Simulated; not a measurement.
**Energy ranking of RbH₃ structures**

Computed with DFT PBE, scalar-relativistic, plane waves, PAW. Settings: cutoff 420 eV, Γ-centred meshes spaced at most about 0.3 Å⁻¹, and about 0.25 Å⁻¹ or finer for metals (2π included), Gaussian smearing. No spin polarisation.

The zero of energy is the elements' standard structures at the same level (H₂ as a molecule); no fitted shifts are applied.

Temperature and zero-point effects are left out. Larger cells and other orderings weren't all tried, so the list isn't exhaustive. The k mesh leaves some 4 meV/atom of noise in the energy of each metallic cell. Kohn–Sham gaps at this level usually fall short of measured ones. With hydrogen, zero-point motion can shift formation energies by some tens of meV/atom.

Invented guesses were relaxed alike, and ends that match in structure were merged. ΔE counts from the first row. Coordination counts H atoms around Rb (those within 1.25 times the shortest such distance or 1.15 times the sum of covalent radii; a plus sign parts nearer from farther groups). The ends were matched against large subsets of the Crystallography Open Database and the Materials Project, so a missing match doesn't prove that a structure is unreported.

```
#                                                      reached from          type and space group  atoms  Å³/atom  coordination  ΔE (meV/atom)  gap on mesh (eV)  in databases
1                                 random cell with space group Cmm2                 Cmmm (No. 65)      4     14.7         Rb 16              0              0.98      no match
2  ZnFe3 type (Cmmm) distorted into a subgroup, changed on relaxing                 Cmmm (No. 65)      4     17.1        Rb 8+8             16              1.82      no match
3                                                  AlF3 type (R-3c)                R-3c (No. 167)      8     14.9         Rb 12            727              0.00      no match
4                                                  A15 type (Pm-3n)          A15, Pm-3n (No. 223)      8     16.1         Rb 12            996              0.00      no match
5                                          BiF3 (D0_3) type (Fm-3m)  BiF3 (D0_3), Fm-3m (No. 225)      4     16.0        Rb 8+6           1003              0.00      no match
```

The lowest: Space group Cmmm (No. 65), orthorhombic, a = 4.422 Å, b = 7.387 Å, c = 3.598 Å. Rb has 4 H at 2.85 Å and 12 H at 3.04–3.20 Å; H on a site of symmetry m2m has 1 H at 1.05 Å, 1 H at 2.10 Å, 2 H at 2.73 Å and 6 Rb at 3.04–3.20 Å; H on a site of symmetry mmm has 2 H at 1.05 Å and 4 Rb at 2.85 Å. Its energy over the elements is +0.049 eV/atom. The separate elements lie lower, so it is unstable against them. An observed structure of this formula, if there is one, may be missing.

```cif
data_structure
_symmetry_space_group_name_H-M 'P 1'
_symmetry_Int_Tables_number 1
_cell_length_a 4.3048
_cell_length_b 4.3048
_cell_length_c 3.5983
_cell_angle_alpha 90.000
_cell_angle_beta 90.000
_cell_angle_gamma 118.185
_cell_volume 58.77
loop_
_atom_site_label
_atom_site_type_symbol
_atom_site_fract_x
_atom_site_fract_y
_atom_site_fract_z
_atom_site_occupancy
Rb1 Rb 0.00000 0.00000 0.00000 1
H1 H 0.64214 0.35786 0.50000 1
H2 H 0.35786 0.64214 0.50000 1
H3 H 0.50000 0.50000 0.50000 1
```

The second: Space group Cmmm (No. 65), orthorhombic, a = 5.226 Å, b = 5.256 Å, c = 4.966 Å. Rb has 8 H at 2.98–2.99 Å and 8 H at 3.60–3.62 Å; H on a site of symmetry mm2 is surrounded by 1 H at 1.05 Å, 1 H at 2.11 Å, 1 H at 2.86 Å and 4 Rb at 2.98–2.99 Å; around H on a site of symmetry mmm lie 2 H at 1.05 Å (long contacts). Counting H atoms around Rb, the first has Rb 16 and the second has Rb 8+8. Cells relaxed within their symmetry can be saddle points. Some structure types and database cells were kept out of the candidates from the start, so a known form may be missing.
